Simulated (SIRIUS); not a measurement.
**TiO under changes of volume**

One of the cells (15.357 Å³/atom); the others are scaled copies at fixed shape and fractional positions:

```xyz
2
Lattice="0.0000 2.4856 2.4856 2.4856 0.0000 2.4856 2.4856 2.4856 0.0000" Properties=species:S:1:pos:R:3 pbc="T T T"
Ti    0.0000    0.0000    0.0000
O     1.2428    1.2428    1.2428
```

The cell comes from a database or a generator and needn't be the stable form of this composition.

- Program: SIRIUS 7.10.0
- Functional: PBE
- Potentials or basis: PseudoDojo 0.4.1 PBE standard (scalar relativistic)
- Cutoff: 1152 eV
- Density cutoff: 4606 eV
- k mesh: 9 × 9 × 9
- Occupations: fermi-dirac, width 0.05 eV
- Spin: no spin polarisation

| volume (Å³/atom) | energy over the lowest point (meV/atom) | pressure (GPa) |
| --- | --- | --- |
| 14.153 | 0.00 | -16.9 |
| 14.454 | 33.73 | -18.7 |
| 14.755 | 70.68 | -20.3 |
| 15.357 | ? | ? |
| 15.659 | 196.85 | -24.0 |
| 15.960 | 242.90 | -24.9 |

What does the run at 15.357 Å³/atom give?

Energy over the lowest point 152.59 meV/atom; pressure -22.9 GPa.

Worked out: A Birch-Murnaghan fit of order 3 (a polynomial in V^(-2/3)) to the other rows has no minimum within the range. It gives 152.49 meV/atom at 15.357 Å³/atom, against the run's 152.59, and -dE/dV = -23.0 GPa, against -22.9.

Energies are extrapolated to zero smearing.

Run times: 6 timed runs behind this (PBE single point; inputs of 2 atoms) took 35 to 51 s of wall time each (median 48 s), on one thread of Arm Neoverse V1. The hosts were shared with other jobs, which can slow a run.
